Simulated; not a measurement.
## Pressure against volume in NaSi2P3

It was reached by relaxing an invented guess, and it needn't be the stable form of this composition.

Computed with an electronic-structure code, DFT PBE, scalar-relativistic, plane waves, PAW. Settings of the last relaxation (6-atom cell): 420 eV, 12×12×12 k points, Gaussian smearing of 0.10 eV, no spin polarisation.

```
Na Si P
1.0
    -1.83102    1.83102    9.67118
     1.83102   -1.83102    9.67118
     1.83102    1.83102   -9.67118
Na Si P
1 2 3
Direct
  0.00000 0.00000 0.00000
  0.32418 0.32418 0.00000
  0.67582 0.67582 0.00000
  0.25000 0.75000 0.50000
  0.61085 0.11085 0.50000
  0.88915 0.38915 0.50000
```

The cell was set to several volumes, with shape and atoms relaxed at each where symmetry leaves them free. Pressure is positive in compression, and energies count from the lowest row. No row has a gap on its mesh.

```csv
row,V (Å³/atom),P (GPa),ΔE (meV/atom)
1,19.022,9.66,69.9
2,19.670,?,?
3,20.319,4.06,15.5
4,20.967,1.86,3.6
5,21.616,-0.01,0.0
6,22.264,-1.60,3.4
7,22.913,-2.93,12.6
8,23.777,-4.39,32.5
```

Question: Find B = −V·ΔP/ΔV from rows 4 and 6 and from rows 1 and 3, and from the two its slope B′ and its value B0 at zero pressure.

Answer: Rows 4 and 6 give −(20.967 + 22.264)/2 × (-1.60 − (1.86))/(22.264 − 20.967) = 57.7 GPa at a mean pressure of 0.13 GPa. Rows 1 and 3 give −(19.022 + 20.319)/2 × (4.06 − (9.66))/(20.319 − 19.022) = 84.9 GPa at a mean pressure of 6.86 GPa. So B′ = (84.9 − 57.7)/(6.86 − (0.13)) = 4.04 and B0 = 57.7 − 4.04 × (0.13) = 57.2 GPa. A third-order Birch–Murnaghan fit to all the energies gives B0 = 57.2 GPa and B′ = 4.4.

Question: Estimate the pressure and energy of row 2.

Answer: From row 5, V0 = 21.616 × (1 + (-0.01)/57.2) = 21.612 Å³/atom. Murnaghan's form P = (B0/B′)·[(V0/V)^B′ − 1] gives (57.2/4.04) × [(21.612/19.670)^4.04 − 1] = 6.55 GPa; the computed pressure is 6.64 GPa, so the estimate is off by -0.09 GPa. The work of compression from row 3, with the mean of the two pressures, gives ΔE = 15.5 + (6.55 + 4.06)/2 × (20.319 − 19.670)/160.2 × 1000 = 37.0 meV/atom (1 eV/Å³ = 160.2 GPa); the computed value is 37.1 meV/atom.

The zero gap may come from the functional, which often closes small gaps. All volumes keep the k mesh of the relaxed cell. A later test with randomly moved atoms came back to the same energy, though modes that don't fit the test's cell weren't probed.

Wall times with 6 atoms in the input, where recorded: PBE cell relaxation (2 runs), 54 s to 2.1 min each; PBE fixed-volume relaxation (7 runs), 95 s to 2.2 min each. They ran on one thread of Intel Xeon 6975P-C (Granite Rapids). Launch command: `dft run input.yaml --threads 1 --pin off --max-ram 2560MiB --backend cpu --events-out ev --progress --plain --runs-dir out`. The times give a sense of scale, and aren't a controlled comparison. The hosts were shared, and the program was a development build.
